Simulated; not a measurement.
# Equation of state of zinc, hcp

Theory: DFT, RPBE, plane waves (420 eV) with PAW, scalar-relativistic. (PAW data from PBE, frozen cores regenerated.)

The cell is scaled uniformly from the relaxed one, with fractional coordinates and shape fixed. Energies are extrapolated to zero smearing, pressures are those at the given smearing. Magnetic state: spin not included.

| V (Å³/atom) | E − E₀ (meV/atom) | P (GPa) |
| --- | --- | --- |
| 13.961 | 60.2 | 11.55 |
| 14.595 | 24.5 | 6.74 |
| 15.230 | 5.6 | 2.99 |
| 15.864 | 0.0 | 0.09 |
| 16.499 | 4.5 | -2.14 |
| 17.133 | 16.9 | -3.84 |
| 17.768 | 35.1 | -5.11 |

Problem. Fit a third-order Birch-Murnaghan equation.

Solution. V₀ = 15.87 Å³/atom, B₀ = 63 GPa, B₀′ = 5.5.

Timing: 7 timed runs behind this (RPBE equation of state; inputs of 2 atoms) needed 3.1 to 3.9 s of wall time each (median 3.4 s), on 4 threads (processor not recorded). The program was a development build.
